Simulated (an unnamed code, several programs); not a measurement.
InGa₃N₄, ordered on the zincblende lattice (Pmm2) with 8 atoms a cell, relaxed with r2SCAN in the unnamed code (plane waves, PAW): it is orthorhombic, Pmm2 (No. 25); conventional cell a = 3.256 Å, b = 6.553 Å, c = 4.622 Å, 12.33 Å³ an atom. Ga is surrounded by 4 N at 1.95–1.98 Å; N is surrounded by 3 Ga at 1.94–1.96 Å and 1 In at 2.14 Å; Ga is surrounded by 4 N at 1.94–1.98 Å; N is surrounded by 4 Ga at 1.98 Å; In is surrounded by 4 N at 2.12–2.14 Å; N is surrounded by 2 Ga at 1.95 Å and 2 In at 2.12 Å. The cell was then scaled with its shape and fractional coordinates held, which makes it stiffer than a relaxed compression. These are computed values for a spin-unpolarised cell that may be hypothetical; none is a measurement.

```csv
V (Å³/atom),E (meV/atom)
11.589,27.79
11.959,6.54
12.329,0.00
13.069,22.58
```

Question: Pass a cubic E = c₀ + c₁u + c₂u² + c₃u³, with u = V − 12.237 Å³, through these points.

Answer: c₀ = 0.37, c₁ = -8.344, c₂ = 47.915, c₃ = -6.9673 (meV and Å³).

Question: Where is the minimum, and what bulk modulus follows?

Answer: dE/du = 0 at u = +0.089, so V₀ = 12.33 Å³. B = V₀ d²E/dV² = 12.33 × (2c₂ + 6c₃u) = 12.33 × 92.117 = 1135 meV/Å³, and 1 meV/Å³ is 0.16022 GPa: 182 GPa. A third-order Birch-Murnaghan fit to all five points gives 12.33 Å³ and 180 GPa.

Question: Predict the energy and the pressure at the withheld volume, 12.699 Å³.

Answer: With u = +0.462: E ≈ 6.06 meV and P = −dE/dV ≈ -5.04 GPa. The run gives 5.98 meV and, from its stress, -5.02 GPa.

Cost: 5 of the runs behind this (r2SCAN single point; inputs of 8 atoms) needed 16 to 22 s of wall time each (median 17 s), on 2 threads of Arm Neoverse V1. Launch command: `dft run input.yaml --threads 2 --pin off --max-ram 3686MiB --backend cpu --events-out ev --progress --plain --runs-dir out`. The hosts were shared, so the times are rough. The unnamed code was a development build.
